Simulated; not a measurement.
# Polymorphs of Be3As2

Computed with DFT PBE, scalar-relativistic, plane waves, PAW. All cells share a 420 eV cutoff and Γ-centred k meshes spaced at most about 0.3 Å⁻¹ (about 0.25 or finer for metals, 2π included). No spin polarisation.

Formation energies are uncorrected and refer to the elements' standard structures at the same level.

All energies are static (0 K, no zero-point motion). Larger cells and other orderings weren't all tried, so the list isn't exhaustive. Weakly bound directions are ill-defined at this level, which has no dispersion term (R-3m), and this can change margins and order among such cells. Kohn–Sham gaps at this level usually fall short of measured ones. The reference form of As is held partly by dispersion forces, which this level lacks.

Invented guesses were relaxed alike, and ends that match in structure were merged. ΔE counts from the first row. Coordination counts As atoms around Be (those within 1.25 times the shortest such distance or 1.15 times the sum of covalent radii; the shortest distance is added where it is long for a bond; a slash parts the counts of unlike sites). The ends were matched against large subsets of the Crystallography Open Database and the Materials Project, so a missing match doesn't prove that a structure is unreported.

```csv
#,reached from,type and space group,atoms,Å³/atom,coordination,ΔE (meV/atom),gap on mesh (eV),in databases,checks
1,"a relaxed cell, shaken at random and relaxed again",C2 (No. 5),5,14.4,Be 4,0,0.37,no match,"phonons real on a 2×2×1 q mesh, imaginary between its points (to 56i cm⁻¹, which can come from the interpolation)"
2,ordered vacancies on the anion sites of rock salt,"anti-La2O3 (A sesquioxide), P-3m1 (No. 164)",5,13.7,Be 4/6,122,0.00,no match,-
3,tetradymite type (R-3m),R-3m (No. 166),5,17.9,Be 4/6 from 2.7 Å,167,0.14,no match,-
```

The lowest: Space group C2 (No. 5), monoclinic, a = 6.186 Å, b = 3.947 Å, c = 6.027 Å, β = 102.0°. Be on a site of symmetry 1 has 3 As at 2.24–2.30 Å, 4 Be at 2.42–2.65 Å and 1 As at 2.45 Å; Be on a site of symmetry 2 is surrounded by 4 As at 2.30–2.34 Å and 2 Be at 2.42 Å; around As lie 6 Be at 2.24–2.45 Å. Its energy over the elements is −0.066 eV/atom. Whether it is stable depends on the other phases of the system, which aren't compared here. An observed structure of this formula, if there is one, may be missing.

```cif
data_structure
_symmetry_space_group_name_H-M 'P 1'
_symmetry_Int_Tables_number 1
_cell_length_a 3.6690
_cell_length_b 3.6690
_cell_length_c 6.0270
_cell_angle_alpha 100.068
_cell_angle_beta 100.068
_cell_angle_gamma 65.086
_cell_volume 71.98
loop_
_atom_site_label
_atom_site_type_symbol
_atom_site_fract_x
_atom_site_fract_y
_atom_site_fract_z
_atom_site_occupancy
Be1 Be 0.68703 0.59964 0.37637 1
Be2 Be 0.76457 0.23543 0.00000 1
Be3 Be 0.40036 0.31297 0.62364 1
As1 As 0.34316 0.19496 0.23569 1
As2 As 0.80504 0.65684 0.76431 1
```

The second: Space group P-3m1 (No. 164), trigonal, a = 3.628 Å, c = 6.015 Å. Be on a site of symmetry 3m has 4 As at 2.26–2.30 Å and 3 Be at 2.47 Å; Be on a site of symmetry -3m is surrounded by 6 As at 2.52 Å; As has 4 Be at 2.26–2.30 Å and 3 Be at 2.52 Å. Counting As atoms around Be, the first has Be 4 and the second has Be 4/6. Shaken at random and relaxed again, row 2 falls into row 1, 122 meV/atom lower, so it is a saddle point or a shallow minimum. Cells without such a test can be saddle points.

```
Be As
1.0
     3.62806    0.00000    0.00000
    -1.81403    3.14199    0.00000
     0.00000    0.00000    6.01499
Be As
3 2
Direct
  0.66667 0.33333 0.89154
  0.00000 0.00000 0.50000
  0.33333 0.66667 0.10846
  0.33333 0.66667 0.73215
  0.66667 0.33333 0.26785
```

Some types were kept out of the candidates beforehand, so the set may lack a known form.
